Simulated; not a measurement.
# What DFT gives for Rb2HfF6

```xyz
9
Lattice="3.1988 5.5405 0.0000 -3.1988 5.5405 0.0000 0.0000 0.0000 5.0059" Properties=species:S:1:pos:R:3 pbc="T T T"
Hf    0.0000    0.0000    0.0000
Rb   -0.0003    3.6938    3.4641
Rb    0.0003    7.3871    1.5418
F    -1.6634    4.6540    0.9912
F     0.0000    1.7729    0.9912
F     1.6634    4.6540    0.9912
F     1.6634    6.4269    4.0148
F    -1.6634    6.4269    4.0148
F     0.0000    9.3080    4.0148
```

Single point with r2SCAN, no spin polarisation. Cutoff 500 eV, PAW datasets, 5×5×5 Γ-centred k mesh, fermi-dirac filling (width 0.1 eV).

(1) Metal or insulator? Give the gap.

(2) Describe some of the short contacts.

(3) Which element gives electrons and which takes them?

(4) What is the character of the valence top and the conduction bottom?

Origin: a known structure type with other elements, at an estimated volume, so it need not be a known compound.

Answers

(1) The gap is 7.07 eV, direct at the points sampled.

(2) Hf–F at 2.03 Å: least valence density 0.74 e/Å³ and ELF 0.16 there. Rb–F at 3.13 Å: least valence density 0.05 e/Å³ and ELF 0.01 there, a closed-shell (ionic or weak) contact. Both are smooth PAW fields, read partly inside the augmentation spheres.

(3) Bader charges in e: Rb +0.93, Hf +2.89, F -0.79. In the mean Hf gives up most and F takes most.

(4) Within 0.7 eV of the edges, the states project mainly on F p (99 %) below the gap and on Hf d (62 %) and F p (13 %) above it.

The run behind this (9 atoms in its input) took 87 s on one thread (processor not recorded). The program was a development build.
